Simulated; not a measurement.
This is a relaxation of cell and atoms with a plane-wave code on GaBSb2 as one 8-atom ordering (R3m) on the zincblende lattice; the level of theory is PBE. The starting cell was estimated from covalent radii.

```yaml
crystal:
  lattice:
    - [1.9667361393, 1.1354956395, 12.8466666667]
    - [-1.9667361393, 1.1354956395, 12.8466666667]
    - [0.0, -2.2709912789, 12.8466666667]
  atoms:
    - { symbol: B, position: [1.0, 0.0, 0.0] }
    - { symbol: B, position: [0.25, 0.25, 0.25] }
    - { symbol: Ga, position: [0.5, 0.5, 0.5] }
    - { symbol: Ga, position: [0.75, 0.75, 0.75] }
    - { symbol: Sb, position: [0.3125, 0.3125, 0.3125] }
    - { symbol: Sb, position: [0.5625, 0.5625, 0.5625] }
    - { symbol: Sb, position: [0.8125, 0.8125, 0.8125] }
    - { symbol: Sb, position: [0.0625, 0.0625, 0.0625] }
kpoints:
  mp_grid: { grid: [8, 8, 8] }
hamiltonian:
  xc: pbe
scf:
  occupations: { method: fermi_dirac, width: 0.02 }
relax:
  f_tol: 0.005
  cell: {}
```

The trajectory has 7 recorded frames, each with positions in Å and forces in eV/Å. The last, and any step after a large change of cell, is solved on a basis re-selected at its cell; pressure is positive in compression.

Step 1: energy 0.0 meV/atom from step 1, largest force component 3.289 eV/Å, pressure +10.78 GPa
```xyz
8
Lattice="1.9667 1.1355 12.8467 -1.9667 1.1355 12.8467 0.0000 -2.2710 12.8467" Properties=species:S:1:pos:R:3:forces:R:3 pbc="T T T"
B     1.9667    1.1355   12.8467    0.0000    0.0000   -0.1094
B     0.0000    0.0000    9.6350    0.0000    0.0000    0.2177
Ga    0.0000    0.0000   19.2700    0.0000    0.0000    0.0595
Ga    0.0000    0.0000   28.9050    0.0000    0.0000   -0.2835
Sb    0.0000    0.0000   12.0437    0.0000    0.0000   -0.0340
Sb    0.0000    0.0000   21.6788    0.0000    0.0000    3.2892
Sb    0.0000    0.0000   31.3137    0.0000    0.0000    0.0374
Sb    0.0000    0.0000    2.4088    0.0000    0.0000   -3.1769
```

Step 2: energy -163.8 meV/atom from step 1, largest force component 1.122 eV/Å, pressure +3.63 GPa
```xyz
8
Lattice="2.0093 1.1601 13.0683 -2.0093 1.1601 13.0683 0.0000 -2.3201 13.0683" Properties=species:S:1:pos:R:3:forces:R:3 pbc="T T T"
B     2.0093    1.1601   13.0121    0.0000    0.0000   -0.2786
B     0.0000    0.0000    9.8428    0.0000    0.0000    0.8410
Ga    0.0000    0.0000   19.6777    0.0000    0.0000    0.5959
Ga    0.0000    0.0000   29.3427    0.0000    0.0000   -0.2469
Sb    0.0000    0.0000   12.2531    0.0000    0.0000   -0.2767
Sb    0.0000    0.0000   22.2508    0.0000    0.0000    0.6407
Sb    0.0000    0.0000   31.8525    0.0000    0.0000   -0.1530
Sb    0.0000    0.0000    2.2528    0.0000    0.0000   -1.1222
```

Task: How does the relaxation go on, and where does it end?

Result:
Step 3: energy -204.7 meV/atom from step 1, largest force component 0.583 eV/Å, pressure +1.59 GPa
```xyz
8
Lattice="2.0020 1.1559 13.4077 -2.0020 1.1559 13.4077 0.0000 -2.3117 13.4077" Properties=species:S:1:pos:R:3:forces:R:3 pbc="T T T"
B     2.0020    1.1559   13.2386    0.0000    0.0000   -0.1359
B     0.0000    0.0000   10.2930    0.0000    0.0000   -0.5825
Ga    0.0000    0.0000   20.3186    0.0000    0.0000   -0.0452
Ga    0.0000    0.0000   30.0493    0.0000    0.0000   -0.4606
Sb    0.0000    0.0000   12.5351    0.0000    0.0000    0.3938
Sb    0.0000    0.0000   22.9574    0.0000    0.0000    0.3486
Sb    0.0000    0.0000   32.6331    0.0000    0.0000    0.2343
Sb    0.0000    0.0000    2.1071    0.0000    0.0000    0.2476
```

Step 4: energy -210.0 meV/atom from step 1, largest force component 0.175 eV/Å, pressure +0.17 GPa
```xyz
8
Lattice="2.0269 1.1702 13.3743 -2.0269 1.1702 13.3743 0.0000 -2.3405 13.3743" Properties=species:S:1:pos:R:3:forces:R:3 pbc="T T T"
B     2.0269    1.1702   13.2129    0.0000    0.0000   -0.0253
B     0.0000    0.0000   10.2340    0.0000    0.0000   -0.0797
Ga    0.0000    0.0000   20.2537    0.0000    0.0000   -0.0005
Ga    0.0000    0.0000   29.9515    0.0000    0.0000   -0.1749
Sb    0.0000    0.0000   12.5191    0.0000    0.0000    0.0514
Sb    0.0000    0.0000   22.9063    0.0000    0.0000    0.1347
Sb    0.0000    0.0000   32.5651    0.0000    0.0000    0.1054
Sb    0.0000    0.0000    2.1316    0.0000    0.0000   -0.0111
```

Step 5: energy -210.5 meV/atom from step 1, largest force component 0.086 eV/Å, pressure +0.02 GPa
```xyz
8
Lattice="2.0226 1.1677 13.4596 -2.0226 1.1677 13.4596 0.0000 -2.3354 13.4596" Properties=species:S:1:pos:R:3:forces:R:3 pbc="T T T"
B     2.0226    1.1677   13.2914    0.0000    0.0000   -0.0086
B     0.0000    0.0000   10.3068    0.0000    0.0000    0.0099
Ga    0.0000    0.0000   20.3965    0.0000    0.0000    0.0520
Ga    0.0000    0.0000   30.1190    0.0000    0.0000    0.0857
Sb    0.0000    0.0000   12.5986    0.0000    0.0000    0.0070
Sb    0.0000    0.0000   23.0740    0.0000    0.0000   -0.0585
Sb    0.0000    0.0000   32.7776    0.0000    0.0000   -0.0793
Sb    0.0000    0.0000    2.1270    0.0000    0.0000   -0.0078
```

Step 6: energy -210.6 meV/atom from step 1, largest force component 0.003 eV/Å, pressure 0.00 GPa
```xyz
8
Lattice="2.0246 1.1689 13.4349 -2.0246 1.1689 13.4349 0.0000 -2.3378 13.4349" Properties=species:S:1:pos:R:3:forces:R:3 pbc="T T T"
B     2.0246    1.1689   13.2670    0.0000    0.0000   -0.0012
B     0.0000    0.0000   10.2849    0.0000    0.0000   -0.0007
Ga    0.0000    0.0000   20.3585    0.0000    0.0000   -0.0019
Ga    0.0000    0.0000   30.0708    0.0000    0.0000   -0.0022
Sb    0.0000    0.0000   12.5760    0.0000    0.0000    0.0006
Sb    0.0000    0.0000   23.0262    0.0000    0.0000    0.0007
Sb    0.0000    0.0000   32.7150    0.0000    0.0000    0.0028
Sb    0.0000    0.0000    2.1272    0.0000    0.0000    0.0021
```

Step 7: energy -211.5 meV/atom from step 1, largest force component 0.003 eV/Å, pressure +0.01 GPa
```xyz
8
Lattice="2.0246 1.1689 13.4349 -2.0246 1.1689 13.4349 0.0000 -2.3378 13.4349" Properties=species:S:1:pos:R:3:forces:R:3 pbc="T T T"
B     2.0246    1.1689   13.2670    0.0000    0.0000   -0.0007
B     0.0000    0.0000   10.2849    0.0000    0.0000   -0.0005
Ga    0.0000    0.0000   20.3585    0.0000    0.0000   -0.0021
Ga    0.0000    0.0000   30.0708    0.0000    0.0000   -0.0026
Sb    0.0000    0.0000   12.5760    0.0000    0.0000    0.0002
Sb    0.0000    0.0000   23.0262    0.0000    0.0000    0.0008
Sb    0.0000    0.0000   32.7150    0.0000    0.0000    0.0029
Sb    0.0000    0.0000    2.1272    0.0000    0.0000    0.0019
```

In 6 steps the volume changed by +10.8 %; between the first SCF and the last, each on a basis chosen for its cell, the energy fell by 212 meV an atom. At the end: space group R3m (No. 160), trigonal; conventional cell a = 4.049 Å, c = 40.305 Å, 23.84 Å³ an atom. B has 4 Sb at 2.30–2.44 Å; B has 4 Sb at 2.29–2.44 Å; Ga has 4 Sb at 2.57–2.67 Å; Ga has 4 Sb at 2.57–2.64 Å; Sb has 4 B at 2.29–2.44 Å; Sb has 3 B at 2.44 Å and 1 Ga at 2.67 Å; Sb has 4 Ga at 2.57–2.64 Å; Sb has 1 B at 2.30 Å and 3 Ga at 2.57 Å.

Run as `dft run input.yaml --threads 4 --pin off --max-ram 6451MiB --backend cpu --events-out ev --progress --plain --runs-dir out`.

Task: What wall time did it need on 4 threads of Arm Neoverse V1, on a shared host, load about 0.3 per core, and what peak of host memory did it reach?

Result: About 100 s, with a peak of 0.88 GiB.

No spin polarisation. The prototype was imposed, so other structures may be more stable.
